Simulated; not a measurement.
Computed with DFT PBE, scalar-relativistic, plane waves, PAW. All cells share a 420 eV cutoff and Γ-centred k meshes spaced at most about 0.3 Å⁻¹ (about 0.25 or finer for metals, 2π included). No spin polarisation.

Temperature and zero-point effects are left out.

Two forms of LuIn2SiAu2 were relaxed alike.

A.

```yaml
crystal:
  lattice:
    - [2.57806, 1.48844, 5.76989]
    - [-2.57806, 1.48844, 5.76989]
    - [0.00000, -2.97688, 5.76989]
  atoms:
    - { symbol: Lu, position: [0.00000, 0.00000, 0.00000] }
    - { symbol: In, position: [0.19720, 0.19720, 0.19720] }
    - { symbol: In, position: [0.80280, 0.80280, 0.80280] }
    - { symbol: Si, position: [0.50000, 0.50000, 0.50000] }
    - { symbol: Au, position: [0.64296, 0.64296, 0.64296] }
    - { symbol: Au, position: [0.35704, 0.35704, 0.35704] }
```

B.

```yaml
crystal:
  lattice:
    - [4.91945, 0.00000, 0.00000]
    - [-2.45972, 4.26037, 0.00000]
    - [0.00000, 0.00000, 5.96645]
  atoms:
    - { symbol: Lu, position: [0.00000, 0.00000, 0.50000] }
    - { symbol: In, position: [0.33333, 0.66667, 0.78399] }
    - { symbol: In, position: [0.66667, 0.33333, 0.21601] }
    - { symbol: Si, position: [0.00000, 0.00000, 0.00000] }
    - { symbol: Au, position: [0.33333, 0.66667, 0.28236] }
    - { symbol: Au, position: [0.66667, 0.33333, 0.71764] }
```

Task: Which is lower in energy, and by how much?

Result: B is lower, by 15 meV/atom. A has space group R-3m (No. 166), 22.1 Å³/atom and no gap on its mesh; B has space group P-3m1 (No. 164), 20.8 Å³/atom and no gap. Counting Au, In or Lu atoms around Si (for each partner element, those within 1.25 times its shortest distance or 1.15 times the sum of covalent radii, where it is the nearest in units of that sum or under 1.3; a plus sign parts groups by distance over the sum of covalent radii), A and B both have Si 2+6. The denser one is the lower, and pressure would at first widen the difference. Both come from invented guesses. The lowest form computed isn't among them: it has space group P-4m2 (No. 115), 21.6 Å³/atom and lies 98 meV/atom below the best shown.

For metals, differences of a few meV/atom aren't resolved. Spin–orbit coupling, which can matter for Au, is left out. Cells relaxed within their symmetry can be saddle points. Some types were kept out of the candidates beforehand, so the set may lack a known form.
